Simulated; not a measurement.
## Structure optimisation: tungsten, dhcp

Method: DFT, PBE, plane waves (420 eV) with PAW, scalar-relativistic.

k-point mesh 13×13×4, Fermi-Dirac smearing 0.1 eV, no spin polarisation. Cell and atoms relax.

Starting structure:

```cif
data_structure
_symmetry_space_group_name_H-M 'P 1'
_symmetry_Int_Tables_number 1
_cell_length_a 2.8194
_cell_length_b 2.8194
_cell_length_c 9.2082
_cell_angle_alpha 90.000
_cell_angle_beta 90.000
_cell_angle_gamma 120.000
_cell_volume 63.39
loop_
_atom_site_label
_atom_site_type_symbol
_atom_site_fract_x
_atom_site_fract_y
_atom_site_fract_z
_atom_site_occupancy
W1 W 0.00000 0.00000 0.00000 1
W2 W 0.00000 0.00000 0.50000 1
W3 W 0.33333 0.66667 0.25000 1
W4 W 0.66667 0.33333 0.75000 1
```

Task: The pressure at the start is 10.9 GPa. By how much does the volume change?

Result: From 15.85 to 16.50 Å³ per atom, 4.1 %. The final cell has a = 2.786 Å, c = 9.817 Å (c/a = 3.523).

Task: How much energy does the relaxation gain?

Result: 59.0 meV per atom.

Time and hardware: the PBE relaxation behind this (4 atoms in its input) took 59 s of wall time on one thread of Intel Xeon Platinum 8259CL (Skylake/Cascade Lake). The host was shared, and the program was a development build.
